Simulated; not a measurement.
Mo3W: start and end of a relaxation

This trial cell of Mo3W was written down by chemical analogy (P4/mmm, No. 123). Its size is a guess.

start.cif

```cif
data_structure
_symmetry_space_group_name_H-M 'P4/mmm'
_symmetry_Int_Tables_number 123
_cell_length_a 3.1800
_cell_length_b 3.1800
_cell_length_c 6.3600
_cell_angle_alpha 90.000
_cell_angle_beta 90.000
_cell_angle_gamma 90.000
_cell_volume 64.31
loop_
_atom_site_label
_atom_site_type_symbol
_atom_site_symmetry_multiplicity
_atom_site_Wyckoff_symbol
_atom_site_fract_x
_atom_site_fract_y
_atom_site_fract_z
_atom_site_occupancy
Mo1 Mo 2 h 0.50000 0.50000 0.75000 1
Mo2 Mo 1 b 0.00000 0.00000 0.50000 1
W1 W 1 a 0.00000 0.00000 0.00000 1
```

All numbers below come from DFT PBE, scalar-relativistic, plane waves, PAW. Cutoff 420 eV, Gaussian smearing, Γ-centred meshes. Cell and atoms relax first on a coarse mesh, the cell is then made exact in the group found at 0.06 to 0.08 Å, and last on a converged mesh; the steps can't lower the symmetry of their start. No spin polarisation.

end.cif

```cif
data_structure
_symmetry_space_group_name_H-M 'P4/mmm'
_symmetry_Int_Tables_number 123
_cell_length_a 3.1657
_cell_length_b 3.1657
_cell_length_c 6.3323
_cell_angle_alpha 90.000
_cell_angle_beta 90.000
_cell_angle_gamma 90.000
_cell_volume 63.46
loop_
_atom_site_label
_atom_site_type_symbol
_atom_site_symmetry_multiplicity
_atom_site_Wyckoff_symbol
_atom_site_fract_x
_atom_site_fract_y
_atom_site_fract_z
_atom_site_occupancy
Mo1 Mo 2 h 0.50000 0.50000 0.74939 1
Mo2 Mo 1 b 0.00000 0.00000 0.50000 1
W1 W 1 a 0.00000 0.00000 0.00000 1
```

The symmetry stays P4/mmm (No. 123). The volume per atom shrinks by 1.3 %, from 16.1 to 15.9 Å³. The shortest distance goes from 2.75 Å (Mo–W and Mo–Mo) to 2.74 Å (Mo–Mo).

| Item | Value |
| --- | --- |
| Volume per atom | 15.86 Å³ |
| Density | 12.34 g/cm³ |
| Formation energy | 0.00 eV/atom |
| Gap on the 12×12×6 mesh of the 4-atom cell | 0 eV (a metal) |

The zero of energy is the elements' standard structures at the same level; no fitted shifts are applied. The formation energy is too near zero to say whether this cell lies below the elements.

The last run used Gaussian smearing of 0.10 eV. For metals, differences of a few meV/atom aren't resolved. These runs have no spin–orbit coupling, which can matter for W. A later test with randomly moved atoms came back to the same energy, though modes that don't fit the test's cell weren't probed.

Wall-clock times with 4 atoms in the input, where recorded: PBE single point, 15 s; PBE cell relaxation (2 runs), 11 to 51 s each. They ran on one thread of Arm Neoverse V2. Launch command: `dft run input.yaml --threads 1 --pin off --max-ram 2560MiB --backend cpu --events-out ev --progress --plain --runs-dir out`. This isn't a like-for-like benchmark. The hosts were shared, and the program was a development build.
